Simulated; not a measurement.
SnSSe as a Janus 1T monolayer, relaxed with r2SCAN. The sheet's in-plane cell has a = 3.754 Å, b = 3.754 Å (γ = 120.0°), and its outermost atoms lie 3.03 Å apart along the normal. Sn is surrounded by 3 S at 2.60 Å and 3 Se at 2.69 Å; S is surrounded by 3 Sn at 2.60 Å; Se is surrounded by 3 Sn at 2.69 Å.

```xyz
3
Lattice="3.7536 0.0000 0.0000 -1.8768 3.2507 0.0000 0.0000 0.0000 29.8765" Properties=species:S:1:pos:R:3 pbc="T T F"
Sn    0.0000    0.0000    9.0509
S     0.0000    2.1672   10.4917
Se    1.8768    1.0836    7.4573
```
Two periodic directions, a and b.

The questions ask for values computed with an electronic-structure code on this geometry. The calculation is non-magnetic, and the structure need not be a phase that has been made.

Given (12×12×1 mesh): LDA gives an indirect gap of 0.89 eV, from Γ–M (0.10 of the way from Γ) to M; the least direct gap is 1.29 eV at M.

Q: How does the gap change from LDA to PBE+SOC (12×12×1)?

A: With PBE+SOC the valence top lies at Γ and the conduction bottom at M, 0.91 eV higher; the smallest vertical gap, at M, is 1.43 eV. Spin-orbit coupling itself accounts for -0.13 eV. The gap differs by +0.02 eV from LDA's.

Q: What does r2SCAN give for the gap (12×12×1 mesh)?

A: r2SCAN gives an indirect gap of 1.34 eV, from Γ–M (0.10 of the way from Γ) to M; the least direct gap is 1.74 eV at M. The gap differs by +0.45 eV from LDA's.

Q: How does the gap change from LDA to HSE06 (6×6×1)?

A: HSE06 gives an indirect gap of 1.75 eV, from Γ–M (0.10 of the way from Γ) to M; the least direct gap is 2.19 eV at M. The gap differs by +0.86 eV from LDA's.

Q: What does PBE0 give for the gap (6×6×1 mesh)?

A: With PBE0 the valence top lies at Γ–M (0.10 of the way from Γ) and the conduction bottom at M, 2.43 eV higher; the smallest vertical gap, at M, is 2.88 eV. The gap differs by +1.54 eV from LDA's.

Q: What do these levels agree on?

A: r2SCAN covers 42 % of the step from PBE to HSE06. Spin-orbit coupling moves the least or the direct gap by up to 0.13 eV, so it has to be included where a tenth of an eV counts. All these functionals give a gap of the same kind, indirect.

Only the levels marked +SOC include spin-orbit coupling.

Where an edge lies off the special points, it is a point of the mesh or the k point where a search put PBE's edge or least direct gap, reused for the other functionals, whose own edges may lie a little apart.

The meshes of the hybrids are coarse, so their gaps aren't converged to the digits shown.
